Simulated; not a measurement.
## Zn started in the widest void in chalcopyrite CuGaSe2, 65 atoms, charge +2

Method: DFT, PBEsol, PAW, plane waves.

Command:

```sh
dft run in.yaml --threads 8 --pin off --max-ram 118750MiB --runs-dir r --events-out ev --progress --plain --backend cuda --devices 0, --max-vram 170GiB
```

The input less its lattice and atoms:

```yaml
crystal:
  symmetry: { detect: false }
kpoints:
  mp_grid: { grid: [1, 1, 1], shift: [0.25, 0.25, 0.25] }
hamiltonian:
  xc: pbesol
total_charge: 2
scf:
  occupations: { method: fermi_dirac, width: 0.01 }
relax:
  f_tol: 0.03
  max_steps: 80
  escape_saddle: false
  adjacent_minimum: "off"
output:
  forces: true
  eigenvalues: true
  populations: true
  charged_corrections: { epsilon: 11 }
```

Start:

```
Cu Ga Se Zn
1.0
    11.13973   -0.00011   -0.00002
    -0.00011   11.13973   -0.00002
    -0.00002   -0.00002   11.07085
Cu Ga Se Zn
16 16 32 1
Direct
  0.00044 0.99811 0.00011
  0.00040 0.50259 0.99884
  0.50072 0.00139 0.99828
  0.49966 0.50008 0.00082
  0.99957 0.25230 0.24778
  0.00059 0.75043 0.24802
  0.49869 0.24976 0.24801
  0.50040 0.74896 0.24489
  0.24796 0.00068 0.75229
  0.25060 0.50382 0.75051
  0.75109 0.99971 0.74771
  0.74931 0.49638 0.74938
  0.24886 0.25015 0.49950
  0.24870 0.75198 0.49852
  0.75206 0.25267 0.49922
  0.75100 0.74894 0.49715
  0.99976 0.99848 0.49795
  0.99909 0.49889 0.50137
  0.49846 0.99954 0.50139
  0.49758 0.50142 0.50057
  0.25037 0.99999 0.24898
  0.24714 0.49837 0.25140
  0.75143 0.99768 0.25106
  0.74919 0.50021 0.25141
  0.24635 0.24991 0.99938
  0.24962 0.74958 0.00246
  0.74637 0.25271 0.99870
  0.74858 0.75141 0.00148
  0.99897 0.25223 0.75002
  0.00096 0.74862 0.75044
  0.50005 0.24879 0.74652
  0.49976 0.75153 0.75002
  0.12144 0.12421 0.12085
  0.12138 0.62102 0.12811
  0.62081 0.12566 0.12513
  0.62305 0.62389 0.12669
  0.12623 0.12261 0.62132
  0.12897 0.62701 0.62348
  0.62889 0.12483 0.62322
  0.63184 0.62581 0.62409
  0.37993 0.37352 0.12409
  0.37644 0.87476 0.12540
  0.88065 0.37420 0.12589
  0.87746 0.87276 0.12365
  0.37591 0.13072 0.37432
  0.37763 0.62950 0.37913
  0.87367 0.12740 0.37798
  0.87722 0.62676 0.37707
  0.12357 0.37028 0.37715
  0.12438 0.87295 0.37491
  0.62779 0.36931 0.37187
  0.62352 0.87050 0.37422
  0.37537 0.12132 0.87716
  0.37760 0.62182 0.87593
  0.87407 0.11745 0.87404
  0.87439 0.61991 0.87354
  0.37203 0.37736 0.62663
  0.37004 0.87620 0.62621
  0.87233 0.37636 0.62431
  0.87060 0.87604 0.62545
  0.12223 0.37589 0.87679
  0.12684 0.87682 0.87704
  0.61990 0.37916 0.87676
  0.62616 0.87978 0.87037
  0.62637 0.37730 0.62170
```

Steps:

```tsv
step	energy less the first (eV)	largest force component (eV/Å)
start	0.000	1.326
1	-0.712	0.531
2	-0.795	0.227
3	-0.882	0.122
4	-0.888	0.053
5	-0.889	0.038
6	-0.890	0.017
```

A structure on the way, about -0.80 eV from the start:

```xyz
65
Lattice="11.1397 -0.0001 0.0000 -0.0001 11.1397 0.0000 0.0000 0.0000 11.0709" Properties=species:S:1:pos:R:3 pbc="T T T"
Cu   11.1173   11.1389   11.0682
Cu    0.0021    5.5621   11.0015
Cu    5.5484   11.1381    0.0302
Cu    5.5562    5.6244   11.0434
Cu    0.0037    2.7953    2.8324
Cu    0.0070    8.3488    2.7622
Cu    5.5480    2.7444    2.7787
Cu    5.5683    8.3768    2.7421
Cu    2.7691   11.0526    8.2381
Cu    2.8796    5.4823    8.2517
Cu    8.3779   11.1212    8.2949
Cu    8.4598    5.6137    8.2803
Cu    2.7803    2.8313    5.5709
Cu    2.7265    8.4240    5.5857
Cu    8.3345    2.7220    5.5673
Cu    8.3521    8.3595    5.5515
Ga   11.1179    0.0251    5.5390
Ga    0.0887    5.6726    5.4584
Ga    5.5410   11.1329    5.4328
Ga    5.5032    5.7070    5.3461
Ga    2.7371   11.1250    2.7503
Ga    2.7854    5.5647    2.6700
Ga    8.3297   11.1313    2.7401
Ga    8.4285    5.5946    2.7166
Ga    2.7397    2.7800    0.0780
Ga    2.7603    8.3627    0.0096
Ga    8.4302    2.7715    0.0627
Ga    8.3300    8.3736    0.0380
Ga    0.0575    2.7189    8.3759
Ga    0.0181    8.3668    8.2912
Ga    5.5214    2.6895    8.5566
Ga    5.5662    8.3824    8.3871
Se    1.2799    1.3819    1.3985
Se    1.3014    6.9482    1.3450
Se    6.8992    1.4012    1.3624
Se    6.8946    6.9438    1.3918
Se    1.4517    1.3843    6.9118
Se    1.4796    6.9319    6.9653
Se    6.9075    1.3542    6.9871
Se    6.9574    6.9550    6.8978
Se    4.2665    4.1666    1.3549
Se    4.1976    9.7444    1.3860
Se    9.8549    4.1781    1.3895
Se    9.7923    9.7433    1.3960
Se    4.1070    1.4369    4.1411
Se    4.0511    7.0919    4.0903
Se    9.7028    1.4314    4.1454
Se    9.7264    7.0275    4.1548
Se    1.4278    4.1552    4.1335
Se    1.3437    9.7086    4.1492
Se    6.9494    4.1487    4.1069
Se    6.9653    9.6712    4.1373
Se    4.0429    1.2532    9.7275
Se    4.1277    6.9193    9.6643
Se    9.7204    1.3312    9.6770
Se    9.7419    6.9628    9.7004
Se    4.2687    4.1240    6.8785
Se    4.1903    9.7211    6.8904
Se    9.8403    4.1625    6.8724
Se    9.6982    9.7321    6.9064
Se    1.4396    4.2156    9.6676
Se    1.3721    9.7928    9.6904
Se    7.0098    4.2461    9.7168
Se    6.9664    9.8229    9.7105
Zn    7.0498    4.1912    6.9351
```

End:

```
Cu Ga Se Zn
1.0
    11.13973   -0.00011   -0.00002
    -0.00011   11.13973   -0.00002
    -0.00002   -0.00002   11.07085
Cu Ga Se Zn
16 16 32 1
Direct
  0.99975 0.00001 0.00139
  0.00048 0.49907 0.99780
  0.50059 0.99940 0.00230
  0.49869 0.50262 0.99979
  0.99996 0.25091 0.25361
  0.00134 0.74997 0.24900
  0.49911 0.24723 0.24946
  0.50146 0.75043 0.24753
  0.24666 0.99494 0.74770
  0.25619 0.49754 0.74883
  0.75354 0.99834 0.75114
  0.75424 0.50436 0.75187
  0.25298 0.25144 0.50149
  0.24397 0.75365 0.50209
  0.74801 0.24694 0.50074
  0.75231 0.75168 0.49852
  0.99969 0.00150 0.50055
  0.00516 0.50458 0.49547
  0.49770 0.99755 0.49581
  0.49078 0.51449 0.48552
  0.24902 0.99984 0.24934
  0.24746 0.49859 0.24458
  0.74911 0.99945 0.24927
  0.75460 0.50229 0.24748
  0.24637 0.25045 0.00427
  0.24954 0.75057 0.00001
  0.75511 0.24822 0.00233
  0.74909 0.75235 0.00167
  0.00528 0.24641 0.75410
  0.00108 0.75004 0.74910
  0.49064 0.23692 0.76370
  0.49877 0.75277 0.75343
  0.11771 0.12434 0.12681
  0.11903 0.62436 0.12200
  0.62111 0.12507 0.12364
  0.62106 0.62341 0.12396
  0.13059 0.12498 0.62400
  0.13092 0.62295 0.62699
  0.62486 0.12073 0.62952
  0.62700 0.62678 0.62083
  0.38046 0.37420 0.12386
  0.37775 0.87467 0.12484
  0.88191 0.37479 0.12505
  0.87892 0.87505 0.12576
  0.37382 0.12825 0.37439
  0.36445 0.63724 0.36713
  0.87218 0.12920 0.37529
  0.87596 0.63020 0.37413
  0.12713 0.37027 0.37473
  0.12175 0.87267 0.37360
  0.62061 0.37410 0.37135
  0.62442 0.86921 0.37347
  0.36460 0.11209 0.88049
  0.37446 0.62148 0.87406
  0.87573 0.11962 0.87449
  0.87481 0.62318 0.87650
  0.37889 0.37381 0.62295
  0.37093 0.87327 0.62334
  0.87931 0.37439 0.62390
  0.87157 0.87410 0.62400
  0.12782 0.37979 0.87398
  0.12285 0.87780 0.87584
  0.62287 0.37595 0.87619
  0.62529 0.88061 0.87518
  0.63300 0.37727 0.62651
```

The run converged.

Time: 9 s of wall time on one NVIDIA GB200 with 8 processor threads, on a host shared with other runs; peak host memory 2.2 GiB.

Problem. How much energy did the relaxation gain, and which atom moved most?

Solution. 0.89 eV in 6 steps, from a start with small random displacements (neighbours that lie too close to an added atom are first pushed off); atom 31 (Ga) moved 0.25 Å, the median atom 0.05 Å (drift of the whole cell removed).

The one k point has no symmetry partners, which can distort the end along one axis.
